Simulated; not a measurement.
# AlH3 (P4_132) at 2 levels of theory

One geometry, relaxed with PBE; plane waves with PAW potentials, scalar-relativistic. No spin polarisation. Gaps are the least over mesh and band path; pressure is positive in compression.

```
Al H
1.0
     5.53041    0.00000    0.00000
     0.00000    5.53041    0.00000
     0.00000    0.00000    5.53041
Al H
4 12
Direct
  0.87500 0.12500 0.62500
  0.37500 0.37500 0.37500
  0.12500 0.62500 0.87500
  0.62500 0.87500 0.12500
  0.62500 0.29605 0.54605
  0.12500 0.20395 0.45395
  0.04605 0.87500 0.70395
  0.95395 0.37500 0.79605
  0.79605 0.95395 0.37500
  0.70395 0.04605 0.87500
  0.20395 0.45395 0.12500
  0.29605 0.54605 0.62500
  0.45395 0.12500 0.20395
  0.54605 0.62500 0.29605
  0.87500 0.70395 0.04605
  0.37500 0.79605 0.95395
```

| level | cutoff (eV) | k mesh | gap (eV) | pressure (GPa) |
| --- | --- | --- | --- | --- |
| PBE | 420 | 4×4×4 | 3.40 | 0.0 |

Question: What comes out on the same cell with r2SCAN?

Answer:
```tsv
level	cutoff (eV)	k mesh	gap (eV)	pressure (GPa)
r2SCAN	500	4×4×4	3.93	-1.8
```

The cell was found from a structure generator's guess, not taken from experiment.

Wall time of the runs with 16 atoms in the input, where recorded: PBE cell relaxation, 2.6 s; PBE single point, 11 s; r2SCAN single point, 20 s. They ran on 4 threads of Intel Xeon Platinum 8488C (Sapphire Rapids). Each time covers all that its run computed. The hosts were shared with other jobs. The program was a development build.
